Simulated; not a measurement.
Theory: DFT PBE, scalar-relativistic, plane waves, PAW. All cells share a 420 eV cutoff and Γ-centred k meshes spaced about 0.3 Å⁻¹ or finer (0.25 for metals, 2π included). No spin polarisation.

This relaxed In₃BiN₂ cell comes from a structure search over trial cells.

```
CELL_PARAMETERS angstrom
3.23608 1.86835 9.00719
-3.23608 1.86835 9.00719
0.00000 -3.73671 9.00719
ATOMIC_POSITIONS crystal
In 0.50000 0.50000 0.00000
In 0.00000 0.50000 0.50000
In 0.50000 0.00000 0.50000
Bi 0.00000 0.00000 0.00000
N 0.52040 0.52040 0.52040
N 0.47960 0.47960 0.47960
```

Wave vectors count in units of this cell's reciprocal vectors.

**Question.** Is this structure dynamically stable, and if not, what does it turn into?

**Answer.** No. The phonons at Γ go imaginary, to 35i cm⁻¹ at q = (0.00, 0.00, 0.00). (Phonon run: 6×6×6 k mesh, Gaussian smearing of 0.10 eV.) With atoms moved at random and symmetry off, it falls by 15 meV/atom into P1 (No. 1). Conventional cell: a = 6.315 Å, b = 6.346 Å, c = 9.963 Å, α = 72.0°, β = 71.8°, γ = 60.4°. Around In on its first site lie 2 Bi at 3.16 Å and 4 In at 3.20–3.33 Å; In on its second site is surrounded by 2 Bi at 3.19 Å and 4 In at 3.20–3.23 Å; Bi is surrounded by 6 In at 3.16–3.32 Å; N on its first site has 1 N at 1.10 Å; 2 more sites not described.

```cif
data_structure
_symmetry_space_group_name_H-M 'P 1'
_symmetry_Int_Tables_number 1
_cell_length_a 6.3149
_cell_length_b 6.3456
_cell_length_c 9.9628
_cell_angle_alpha 71.993
_cell_angle_beta 71.795
_cell_angle_gamma 60.438
_cell_volume 324.02
loop_
_atom_site_label
_atom_site_type_symbol
_atom_site_fract_x
_atom_site_fract_y
_atom_site_fract_z
_atom_site_occupancy
In1 In 0.52748 0.96770 0.96237 1
In2 In 0.01536 0.45580 0.99835 1
In3 In 0.49208 0.43314 0.06893 1
Bi1 Bi 0.02615 0.96563 0.96716 1
N1 N 0.45860 0.65412 0.44986 1
N2 N 0.48032 0.52361 0.55332 1
```

No dispersion correction is applied, so the spacing and binding between layers, chains or molecules are poorly described. These runs have no spin–orbit coupling, which can matter for Bi. Phonons of metals hang on the k mesh and the smearing.

Wall times, where recorded: PBE cell relaxation (2 runs, 6 atoms), 52 s to 7.4 min each on 1 to 4 threads; PBE phonon run, 8.1 min on 3 threads. They ran on Arm Neoverse V1. Launch command of the longest: `dft run input.yaml --threads 3 --pin off --max-ram 7680MiB --backend cpu --events-out ev --progress --plain --runs-dir out`. The times give a sense of scale, and aren't a controlled comparison. The hosts were shared with other jobs. The program was a development build.
